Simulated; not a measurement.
## Two states of GdSi$_{2}$Ag$_{2}$

```
Si Ag Gd
1.0
    -0.05617    4.42248   -0.00243
     4.18183   -0.05617   -0.03307
     2.10549    2.18628   -5.39281
Si Ag Gd
2 2 1
Direct
  0.36141 0.37589 0.24508
  0.58021 0.64571 0.74806
  0.76752 0.25700 0.49396
  0.23099 0.74421 0.50114
  0.98162 0.00003 0.03101
```

Level: PBE; 420 eV; 5×5×4 (shifted by 0.5, 0, 0 steps) mesh; fermi-dirac occupations (width 0.1 eV); the program, fixed geometry.

State A: Gd5 up (collinear spin). State B: no moments (no spin polarisation).

**Question.** Which state is lower, and how do they differ?

**Answer.** State A is lower by 1487.6 meV an atom at zero smearing; in free energy at this smearing B lies +1405.8 meV an atom from A.

```
state  free energy (meV/atom)  largest moment in a small sphere (μB)  net moment (μB/cell)  gap on mesh (eV)  pressure (GPa)  largest force (eV/Å)
    A                     0.0                                   6.92                  6.94             metal            -1.1                  2.25
    B                  1405.8                                   0.00                  0.00             metal            -0.3                  2.23
```

Origin: a strained cell with displaced atoms, so it need not be a known compound. Caveats: the k mesh is coarse if the cell is a metal; atoms or cell far from equilibrium; f shells without a U or exact exchange are poorly placed; open f shell without moments.

Of two timed runs behind this (inputs of 5 atoms), the shorter took 32 s of wall time and the longer 37 s, on one thread (processor not recorded). Launch command: `dft run input.yaml --threads 1 --pin off --max-ram 2560MiB --backend cpu --events-out ev --progress --plain --runs-dir out`. The program was a development build.
